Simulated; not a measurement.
Below is a relaxed structure of GaB3Sb4. The cell was found from a structure generator's guess, not taken from experiment.

Theory: DFT PBE, scalar-relativistic, plane waves, PAW. Cutoff 420 eV, Γ-centred mesh, Gaussian smearing, no spin polarisation.

```
Ga B Sb
1.0
    -2.75729    2.75729    5.47876
     2.75729   -2.75729    5.47876
     2.75729    2.75729   -5.47876
Ga B Sb
1 3 4
Direct
  0.00000 0.00000 0.00000
  0.75000 0.25000 0.50000
  0.50000 0.50000 0.00000
  0.25000 0.75000 0.50000
  0.13990 0.59456 0.00000
  0.86010 0.86010 0.45466
  0.59456 0.13990 0.00000
  0.40544 0.40544 0.54534
```

Formation energies are uncorrected and refer to the elements' standard structures at the same level.

(1) What space group does it have?

(2) How far does it lie from the elements in energy?

(3) Is it a metal?

Results:

(1) I-42m (No. 121), with Ga and B ordered on zinc blende sites. Conventional cell: a = 5.515 Å, c = 10.958 Å. Ga has 4 Sb at 2.58 Å; around B on a site of symmetry -4 lie 4 Sb at 2.34 Å; around B on a site of symmetry -42m lie 4 Sb at 2.29 Å; around Sb lie 3 B at 2.29–2.34 Å and 1 Ga at 2.58 Å.

(2) +0.334 eV/atom. A positive value: parting into the elements would lower its energy.

(3) No, the gap on the 10×10×10 mesh is 0.26 eV.

The last run used a 10×10×10 mesh for its 8-atom cell and Gaussian smearing of 0.01 eV. These runs have no spin–orbit coupling, which can matter for Sb. Kohn–Sham gaps at this level usually fall short of measured ones. The missing spin–orbit coupling can work the other way here. Small gaps are read on the mesh alone, and bands can cross between its points. Symmetry constrained the relaxation, so the result can be a saddle point.

Wall times with 8 atoms in the input, where recorded: PBE single point, 9.5 s; PBE cell relaxation (2 runs), 56 s to 6.9 min each. They ran on one thread of Arm Neoverse V2. Launch command: `dft run input.yaml --threads 1 --pin off --max-ram 2560MiB --backend cpu --events-out ev --progress --plain --runs-dir out`. The times give a sense of scale, and aren't a controlled comparison. The hosts were shared, and the program was a development build.
